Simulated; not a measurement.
Level of theory: DFT PBE, scalar-relativistic, plane waves, PAW. The final run on the 6-atom cell used 420 eV, a Γ-centred 12×12×12 mesh, 0.02 eV smearing and no spin polarisation.

Energies over the elements count from the elements' standard structures at the same level, with no fitted energy shifts.

**Question.** Suggest a trial structure for a tetragonal semiconductor made of Al, In and Sb, with a gap near 0.6 eV, a formation energy near −0.15 eV/atom and about 32 Å³ per atom, in a cell of 6 atoms. Its symmetry should be I-4m2 (No. 119).

**Answer.** Al2InSb3, space group I-4m2 (No. 119). Al is surrounded by 4 Sb at 2.71–2.72 Å; In is surrounded by 4 Sb at 2.84 Å; Sb on a site of symmetry 2mm is surrounded by 2 Al at 2.71 Å and 2 In at 2.84 Å; Sb on a site of symmetry -4m2 is surrounded by 4 Al at 2.72 Å.

```cif
data_structure
_symmetry_space_group_name_H-M 'I-4m2'
_symmetry_Int_Tables_number 119
_cell_length_a 4.4907
_cell_length_b 4.4907
_cell_length_c 19.1092
_cell_angle_alpha 90.000
_cell_angle_beta 90.000
_cell_angle_gamma 90.000
_cell_volume 385.37
loop_
_atom_site_label
_atom_site_type_symbol
_atom_site_symmetry_multiplicity
_atom_site_Wyckoff_symbol
_atom_site_fract_x
_atom_site_fract_y
_atom_site_fract_z
_atom_site_occupancy
Al1 Al 4 e 0.50000 0.50000 0.16992 1
In1 In 2 a 0.00000 0.00000 0.00000 1
Sb1 Sb 4 f 0.00000 0.50000 0.09091 1
Sb2 Sb 2 d 0.50000 0.00000 0.25000 1
```

The volume per atom is 32.11 Å³. The density is 4.60 g/cm³. The formation energy is −0.148 eV/atom and the gap on the 12×12×12 mesh of the 6-atom cell is 0.56 eV.

It was reached by relaxing an invented guess, and it needn't be the stable form of this composition. Other answers may fit too; this one was computed.

Spin–orbit coupling, which can matter for Sb, is left out. Kohn–Sham gaps at this level usually fall short of measured ones. The missing spin–orbit coupling can work the other way here. A structure relaxed within its symmetry needn't be a true minimum.

Wall-clock times with 6 atoms in the input, where recorded: PBE single point, 25 s; PBE cell relaxation (2 runs), 3.8 to 13 min each. They ran on one thread of Intel Xeon at 2.5 GHz (Skylake/Cascade Lake). Launch command: `dft run input.yaml --threads 1 --pin off --max-ram 2560MiB --backend cpu --events-out ev --progress --plain --runs-dir out`. This isn't a like-for-like benchmark. The hosts were shared, so the times are rough. The program was a development build.
